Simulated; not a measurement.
# Cs2P3: a short molecular-dynamics run

What does Cs2P3 do over 20 steps of 1 fs under a Langevin thermostat at 300 K? The cell is a distorted structure of 10 atoms, taken as it stands, without a relaxation.

Method: DFT PBE, plane waves, PAW, scalar-relativistic, no spin polarisation.

### 1 The system as given

The cell holds 10 atoms (Cs4P6): a = 7.017 Å, b = 6.997 Å, c = 9.039 Å, α = 69.29°, β = 68.79°, γ = 94.08°.

Coordinates:

```xyz
10
Lattice="-5.1350 0.0046 4.7827 5.1209 -0.0236 4.7678 -0.0283 7.6839 4.7602" Properties=species:S:1:pos:R:3 pbc="T T T"
Cs   -2.5734    3.9067    7.2278
Cs    2.5984    3.9602    7.1105
P     0.0067    1.1677    1.9009
P     0.0618    6.5096    6.6214
P    -0.0525    6.4823   12.4657
P    -0.0285    1.1757    7.7170
P    -0.0954    2.1880    9.5886
P    -0.1048    5.4137    4.8618
Cs   -2.2447    7.5965    9.4995
Cs    2.1727    7.6182    9.5485
```

### 2 Dynamics

input.yaml

```yaml
crystal:
  lattice:
    - [-5.135014, 0.00463, 4.782701]
    - [5.120904, -0.023606, 4.767792]
    - [-0.028291, 7.683854, 4.760168]
  atoms:
    - { symbol: Cs, position: [0.751659, 0.254016, 0.50876] }
    - { symbol: Cs, position: [0.231518, 0.742417, 0.517537] }
    - { symbol: P, position: [0.121901, 0.124386, 0.152275] }
    - { symbol: P, position: [0.261979, 0.279456, 0.847877] }
    - { symbol: P, position: [0.885247, 0.882102, 0.845802] }
    - { symbol: P, position: [0.732201, 0.729511, 0.154809] }
    - { symbol: P, position: [0.868337, 0.85368, 0.286854] }
    - { symbol: P, position: [0.165757, 0.149652, 0.704913] }
    - { symbol: Cs, position: [0.716796, 0.285902, 0.989076] }
    - { symbol: Cs, position: [0.28966, 0.72023, 0.993492] }
  symmetry: { detect: false }
kpoints:
  mp_grid: { grid: [3, 3, 2] }
magnetization:
  spin_polarized: false
scf:
  occupations: { method: fermi_dirac, width: 0.05 }
hamiltonian:
  pseudopotentials: { kind: paw }
  xc: pbe
basis:
  ecutwfc: 420
md:
  timestep: 1.0
  n_steps: 20
  ensemble: nvt_langevin
  temperature: 300.0
  initial_velocities: maxwell_boltzmann
  seed: 405709
```

Launch:

```console
> dft run input.yaml --threads 2 --pin off --max-ram 2560MiB --backend cpu --events-out ev --progress --plain --runs-dir out
```

Standard output, cut to the lines that bear on the results:

```text
Warning: RAYON_NUM_THREADS=2 ignored (pool sized by the plan → 2); use --threads N
[...]
Pseudopotentials: kind: paw
Pseudopotential: Cs, paw, valence charge 9, recommended cutoff 420 eV (normal), Cs.paw
Pseudopotential: P, paw, valence charge 5, recommended cutoff 420 eV (normal), P.paw
Functional definition: PBE
[...]
Crystal: 10 atoms, lattice volume = 376.773 Å³
Basis set: ecut = 420 eV, 7351 PW (Γ), exchange–correlation on 96×96×128 points (8 copies of the dense FFT grid, shifted against one another)
Bands: 43, of which v1, the nominal top of the filled ones, is band 33 counted from 1 (32 counted from 0)
Symmetry: 1 space group operations
k-points: 10 of 18 (time reversal used)
[...]
SCF iter   1: F=—  HF=-27221.698375 eV  |F-HF|=—  |Δ(HF+E_count)|=         —  Δρ=1.83e-3  dr2=2.65e-2  ethr=1.77e-3  ⟨swp⟩=14.3  Hψ=2934  notcnv=0  defer=5
[...]
md step     0: t =     0.00 fs  T =   270.0 K  F+E_penalty+E_count = -27221.69214899 eV  E_kin = 0.349002 eV  (9 SCF iters)
[...]
md step     6: t =     6.00 fs  T =   302.6 K  F+E_penalty+E_count = -27221.70800381 eV  E_kin = 0.391094 eV  (4 SCF iters)
[...]
md step     7: t =     7.00 fs  T =   299.1 K  F+E_penalty+E_count = -27221.71795244 eV  E_kin = 0.386630 eV  (4 SCF iters)
[...]
SCF iter   2: F=—  HF=-27221.731520 eV  |F-HF|=—  |Δ(HF+E_count)|=   6.83e-7  Δρ=1.10e-5  dr2=4.67e-7  ethr=4.44e-9  ⟨swp⟩=2.0  Hψ=589  notcnv=0  defer=1
```

### 3 The output, continued

Output, continued, cut to the lines that bear on the results:

```text
SCF iter   3: F=—  HF=-27221.731520 eV  |F-HF|=—  |Δ(HF+E_count)|=   8.65e-8  Δρ=2.20e-6  dr2=2.80e-8  ethr=7.07e-10  ⟨swp⟩=2.0  Hψ=678  notcnv=0  defer=1
[...]
md step     8: t =     8.00 fs  T =   294.2 K  F+E_penalty+E_count = -27221.73152016 eV  E_kin = 0.380289 eV  (4 SCF iters)
[...]
md step    11: t =    11.00 fs  T =   333.5 K  F+E_penalty+E_count = -27221.78240379 eV  E_kin = 0.431112 eV  (4 SCF iters)
[...]
md step    14: t =    14.00 fs  T =   357.9 K  F+E_penalty+E_count = -27221.83909281 eV  E_kin = 0.462573 eV  (4 SCF iters)
[...]
md step    17: t =    17.00 fs  T =   417.7 K  F+E_penalty+E_count = -27221.87902297 eV  E_kin = 0.539930 eV  (4 SCF iters)
[...]
md step    19: t =    19.00 fs  T =   391.2 K  F+E_penalty+E_count = -27221.88940021 eV  E_kin = 0.505721 eV  (4 SCF iters)
[...]
md step    20: t =    20.00 fs  T =   396.5 K  F+E_penalty+E_count = -27221.88848035 eV  E_kin = 0.512488 eV  (7 SCF iters)
SCF converged after 7 iterations
Free energy (F): -27221.888480 eV
[...]
E sigma→0 (E₀):  -27221.888475 eV
Entropy (-TS):   -0.000011 eV (-0.001 meV/atom)
Fermi energy:    5.379682 eV
[...]
--- Forces (eV/Å), atoms counted from 1 ---
  atom   1  Cs    -0.07538646    -0.11730518    -0.08217045
  atom   2  Cs    -0.02095813    -0.22961792     0.03046572
  atom   3  P     -0.02676565     0.03909024    -0.61103705
  atom   4  P     -0.31958163     0.85270551    -0.04616203
  atom   5  P      0.09756475    -0.36486366     0.90555480
  atom   6  P     -0.12800213     0.21869684     0.34021478
  atom   7  P      0.36047768    -1.05542360     0.42007422
  atom   8  P      0.15859706     0.40846968    -0.93558848
[...]
--- MD trajectory: 20 steps, t = 0.0 → 20.0 fs ---
  final state: T = 396.5 K   F+E_penalty+E_count = -27221.88848035 eV   E_kin = 0.512488 eV
```

It took 2 min on 2 threads of Arm Neoverse V1, shared host; peak memory 0.66 GiB.

### 4 What the atoms did

The trajectory, step by step (energies from step 0); msd is the mean square displacement from the start, the centre of mass held:

| time (fs) | T (K) | potential energy change (meV/atom) | msd P (Å²) | msd Cs (Å²) |
| --- | --- | --- | --- | --- |
| 0.0 | 270 | 0.0 | 0.000 | 0.000 |
| 1.0 | 301 | 0.1 | 0.000 | 0.000 |
| 2.0 | 296 | 0.1 | 0.000 | 0.000 |
| 3.0 | 304 | 0.0 | 0.000 | 0.000 |
| 4.0 | 302 | -0.2 | 0.001 | 0.000 |
| 5.0 | 319 | -0.8 | 0.001 | 0.000 |
| 6.0 | 303 | -1.6 | 0.001 | 0.000 |
| 7.0 | 299 | -2.6 | 0.002 | 0.000 |
| 8.0 | 294 | -3.9 | 0.002 | 0.000 |
| 9.0 | 298 | -5.6 | 0.003 | 0.000 |
| 10.0 | 305 | -7.2 | 0.003 | 0.000 |
| 11.0 | 334 | -9.0 | 0.004 | 0.000 |
| 12.0 | 322 | -10.9 | 0.004 | 0.000 |
| 13.0 | 343 | -12.8 | 0.005 | 0.000 |
| 14.0 | 358 | -14.7 | 0.006 | 0.000 |
| 15.0 | 369 | -16.3 | 0.007 | 0.000 |
| 16.0 | 394 | -17.6 | 0.008 | 0.001 |
| 17.0 | 418 | -18.7 | 0.009 | 0.001 |
| 18.0 | 384 | -19.4 | 0.010 | 0.001 |
| 19.0 | 391 | -19.7 | 0.011 | 0.001 |
| 20.0 | 396 | -19.6 | 0.012 | 0.001 |

time (fs), T (K) and a bar:
```
      0.0        270 
      1.0        301 ######
      2.0        296 #####
      3.0        304 #######
      4.0        302 #######
      5.0        319 ##########
      6.0        303 #######
      7.0        299 ######
      8.0        294 #####
      9.0        298 ######
     10.0        305 #######
     11.0        334 #############
     12.0        322 ###########
     13.0        343 ###############
     14.0        358 ##################
     15.0        369 ####################
     16.0        394 #########################
     17.0        418 ##############################
     18.0        384 #######################
     19.0        391 #########################
     20.0        396 ##########################
```

Pair distribution over the second half of the run:

| r (Å) | g P–P |
| --- | --- |
| 0.68 | 0.00 |
| 0.84 | 0.00 |
| 1.00 | 0.00 |
| 1.16 | 0.00 |
| 1.32 | 0.00 |
| 1.48 | 0.00 |
| 1.64 | 0.00 |
| 1.80 | 0.00 |
| 1.96 | 0.41 |
| 2.12 | 5.01 |
| 2.28 | 9.56 |
| 2.44 | 0.20 |
| 2.60 | 0.00 |
| 2.76 | 0.00 |
| 2.92 | 0.00 |
| 3.08 | 0.00 |

First peaks of g(r) (not always the tallest), and, where a minimum follows, the mean number of second-named atoms round a first-named one up to the next minimum:

| pair | peak (Å) | height | minimum (Å) | neighbours |
| --- | --- | --- | --- | --- |
| P–P | 2.20 | 9.6 | 2.52 | 2.0 |

### 5 Positions and forces

Positions (Å) and forces (eV/Å):

```xyz
10
Lattice="-5.135 0.005 4.783 5.121 -0.024 4.768 -0.028 7.684 4.760" Properties=species:S:1:pos:R:3:forces:R:3 pbc="T T T" time_fs=2.0 T=296 dE=0.0015
Cs   -2.574    3.908    7.231   -0.036   -0.103   -0.042
Cs    2.597    3.958    7.114   -0.072   -0.205    0.057
P     0.009    1.161    1.898   -0.004   -1.396   -0.017
P     0.074    6.501    6.618   -0.081    1.932    1.287
P    -0.058    6.490   12.454    0.029    1.172    0.425
P    -0.030    1.173    7.709   -0.055   -1.673   -0.306
P    -0.102    2.195    9.581    0.184    0.315    0.218
P    -0.106    5.418    4.863    0.026   -0.243   -1.677
Cs   -2.244    7.596    9.499   -0.116    0.148    0.030
Cs    2.174    7.618    9.551    0.124    0.053    0.025
10
Lattice="-5.135 0.005 4.783 5.121 -0.024 4.768 -0.028 7.684 4.760" Properties=species:S:1:pos:R:3:forces:R:3 pbc="T T T" time_fs=5.0 T=319 dE=-0.0079
Cs   -2.574    3.909    7.234   -0.043   -0.109   -0.048
Cs    2.592    3.955    7.119   -0.059   -0.217    0.057
P     0.012    1.145    1.895   -0.008   -1.196   -0.163
P     0.090    6.489    6.616   -0.093    2.030    1.335
P    -0.064    6.503   12.436    0.043    1.064    0.597
P    -0.035    1.166    7.696   -0.063   -1.530   -0.262
P    -0.110    2.206    9.568    0.214    0.058    0.358
P    -0.105    5.425    4.863    0.004   -0.313   -1.908
Cs   -2.243    7.595    9.498   -0.119    0.155    0.015
Cs    2.176    7.618    9.553    0.125    0.058    0.018
10
Lattice="-5.135 0.005 4.783 5.121 -0.024 4.768 -0.028 7.684 4.760" Properties=species:S:1:pos:R:3:forces:R:3 pbc="T T T" time_fs=8.0 T=294 dE=-0.0394
Cs   -2.573    3.909    7.236   -0.052   -0.113   -0.055
Cs    2.588    3.952    7.123   -0.046   -0.227    0.055
P     0.014    1.129    1.893   -0.011   -0.987   -0.293
P     0.106    6.480    6.618   -0.119    2.018    1.245
P    -0.070    6.519   12.422    0.057    0.917    0.711
P    -0.041    1.154    7.681   -0.073   -1.313   -0.159
P    -0.116    2.217    9.555    0.246   -0.210    0.435
P    -0.105    5.431    4.856   -0.002   -0.308   -1.955
Cs   -2.241    7.594    9.497   -0.123    0.162    0.002
Cs    2.177    7.618    9.555    0.124    0.062    0.014
10
Lattice="-5.135 0.005 4.783 5.121 -0.024 4.768 -0.028 7.684 4.760" Properties=species:S:1:pos:R:3:forces:R:3 pbc="T T T" time_fs=10.0 T=305 dE=-0.0722
Cs   -2.572    3.910    7.237   -0.058   -0.114   -0.059
Cs    2.586    3.950    7.126   -0.040   -0.231    0.053
P     0.013    1.118    1.893   -0.010   -0.842   -0.369
P     0.114    6.479    6.620   -0.148    1.929    1.098
P    -0.076    6.531   12.414    0.069    0.795    0.761
P    -0.046    1.146    7.671   -0.080   -1.152   -0.096
P    -0.122    2.223    9.547    0.267   -0.365    0.481
P    -0.106    5.435    4.849    0.007   -0.251   -1.875
Cs   -2.240    7.593    9.496   -0.127    0.167   -0.005
Cs    2.179    7.618    9.556    0.120    0.064    0.012
10
Lattice="-5.135 0.005 4.783 5.121 -0.024 4.768 -0.028 7.684 4.760" Properties=species:S:1:pos:R:3:forces:R:3 pbc="T T T" time_fs=12.0 T=322 dE=-0.1089
Cs   -2.572    3.910    7.238   -0.064   -0.115   -0.063
Cs    2.583    3.947    7.129   -0.035   -0.233    0.049
P     0.011    1.106    1.892   -0.008   -0.688   -0.439
P     0.122    6.480    6.625   -0.184    1.786    0.896
P    -0.081    6.544   12.407    0.080    0.644    0.800
P    -0.050    1.135    7.661   -0.088   -0.961   -0.024
P    -0.128    2.227    9.538    0.288   -0.516    0.512
P    -0.107    5.436    4.840    0.027   -0.152   -1.731
Cs   -2.239    7.591    9.495   -0.133    0.170   -0.011
Cs    2.181    7.618    9.556    0.115    0.066    0.011
10
Lattice="-5.135 0.005 4.783 5.121 -0.024 4.768 -0.028 7.684 4.760" Properties=species:S:1:pos:R:3:forces:R:3 pbc="T T T" time_fs=15.0 T=369 dE=-0.1631
Cs   -2.572    3.911    7.239   -0.069   -0.115   -0.070
Cs    2.578    3.943    7.134   -0.028   -0.235    0.043
P     0.010    1.087    1.891   -0.010   -0.441   -0.518
P     0.134    6.486    6.630   -0.242    1.482    0.537
P    -0.087    6.564   12.396    0.092    0.352    0.845
P    -0.055    1.117    7.648   -0.101   -0.600    0.105
P    -0.133    2.234    9.528    0.316   -0.733    0.503
P    -0.109    5.435    4.823    0.070    0.049   -1.435
Cs   -2.237    7.588    9.492   -0.139    0.174   -0.019
Cs    2.184    7.617    9.556    0.110    0.067    0.010
10
Lattice="-5.135 0.005 4.783 5.121 -0.024 4.768 -0.028 7.684 4.760" Properties=species:S:1:pos:R:3:forces:R:3 pbc="T T T" time_fs=18.0 T=384 dE=-0.1941
Cs   -2.571    3.912    7.242   -0.073   -0.116   -0.078
Cs    2.573    3.940    7.139   -0.022   -0.233    0.036
P     0.011    1.068    1.889   -0.020   -0.168   -0.577
P     0.144    6.494    6.636   -0.295    1.123    0.172
P    -0.089    6.587   12.384    0.095   -0.041    0.883
P    -0.057    1.099    7.634   -0.117   -0.145    0.243
P    -0.138    2.239    9.521    0.345   -0.934    0.463
P    -0.113    5.433    4.803    0.124    0.267   -1.124
Cs   -2.233    7.584    9.489   -0.145    0.178   -0.026
Cs    2.186    7.617    9.555    0.108    0.068    0.008
10
Lattice="-5.135 0.005 4.783 5.121 -0.024 4.768 -0.028 7.684 4.760" Properties=species:S:1:pos:R:3:forces:R:3 pbc="T T T" time_fs=20.0 T=396 dE=-0.1963
Cs   -2.570    3.913    7.243   -0.075   -0.117   -0.082
Cs    2.571    3.937    7.143   -0.021   -0.230    0.030
P     0.009    1.054    1.889   -0.027    0.039   -0.611
P     0.148    6.502    6.640   -0.320    0.853   -0.046
P    -0.090    6.602   12.377    0.098   -0.365    0.906
P    -0.057    1.084    7.626   -0.128    0.219    0.340
P    -0.140    2.241    9.518    0.360   -1.055    0.420
P    -0.115    5.430    4.791    0.159    0.408   -0.936
Cs   -2.231    7.582    9.488   -0.152    0.179   -0.029
Cs    2.187    7.616    9.554    0.106    0.069    0.008
```

### 6 What came out

| quantity | value |
| --- | --- |
| length | 20 steps of 1 fs |
| temperature, first and last step | 270 and 396 K |
| temperature, second half | mean 365 K, from 305 to 418 K |
| potential energy, second half | -15 meV/atom from the start |
| mean square displacement, second half | P 0.007, Cs 0.001 Å² |

In words: Against a set 300 K the second half averages 365 K, going from 305 to 396 K over that half; the potential energy of that half lies 15 meV/atom under the start, so the atoms have moved to lower-lying arrangements, and the energy set free heats the cell. The farthest move is 0.16 Å, against a mean nearest distance of 2.2 Å at the start: no atom has changed site so far. Settings off the usual here: crystal.symmetry. 20 fs on 10 atoms is far too short and small for converged averages.
